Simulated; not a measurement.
# What a trial cell of CaSb3 relaxes into

Theory: DFT PBE, scalar-relativistic, plane waves, PAW. Cutoff 420 eV, Γ-centred k mesh, Gaussian smearing, no spin polarisation in the final step.

The start puts CaSb3 on the A15 structure type (Pm-3n, No. 223), with Ca in place of Si, Sb in place of Cr, at a guessed volume.

```
Ca Sb
1.0
     6.14251    0.00000    0.00000
     0.00000    6.14251    0.00000
     0.00000    0.00000    6.14251
Ca Sb
2 6
Direct
  0.00000 0.00000 0.00000
  0.50000 0.50000 0.50000
  0.00000 0.50000 0.25000
  0.00000 0.50000 0.75000
  0.25000 0.00000 0.50000
  0.75000 0.00000 0.50000
  0.50000 0.75000 0.00000
  0.50000 0.25000 0.00000
```

Cell and atoms relax at zero pressure; the relaxation can't lower the symmetry of the start.

Formation energies are uncorrected and refer to the elements' standard structures at the same level.

**Question.** Describe the relaxed structure.

**Answer.** It keeps Pm-3n (No. 223). The result has the A15 structure. Conventional cell: a = 6.091 Å. Ca has 12 Sb at 3.40 Å; Sb is coordinated by 2 Sb at 3.05 Å, 4 Ca at 3.40 Å and 8 Sb at 3.73 Å.

```cif
data_structure
_symmetry_space_group_name_H-M 'Pm-3n'
_symmetry_Int_Tables_number 223
_cell_length_a 6.0909
_cell_length_b 6.0909
_cell_length_c 6.0909
_cell_angle_alpha 90.000
_cell_angle_beta 90.000
_cell_angle_gamma 90.000
_cell_volume 225.96
loop_
_atom_site_label
_atom_site_type_symbol
_atom_site_symmetry_multiplicity
_atom_site_Wyckoff_symbol
_atom_site_fract_x
_atom_site_fract_y
_atom_site_fract_z
_atom_site_occupancy
Ca1 Ca 2 a 0.00000 0.00000 0.00000 1
Sb1 Sb 6 c 0.00000 0.50000 0.25000 1
```

**Question.** What are its volume, energy, density and gap?

**Answer.** The volume per atom is 28.25 Å³ and the density is 5.96 g/cm³. The energy over the elements is -0.23 eV/atom and the gap on the 6×6×6 mesh is 0 eV (a metal).

The final run used a 6×6×6 mesh on its 8-atom cell and 0.10 eV smearing. For metals, differences of a few meV/atom aren't resolved. Spin–orbit coupling is left out. A structure relaxed within its symmetry needn't be a true minimum.

Cost: 2 runs of about 1.7 core-minutes in all, on Arm Neoverse V2 (shared hosts).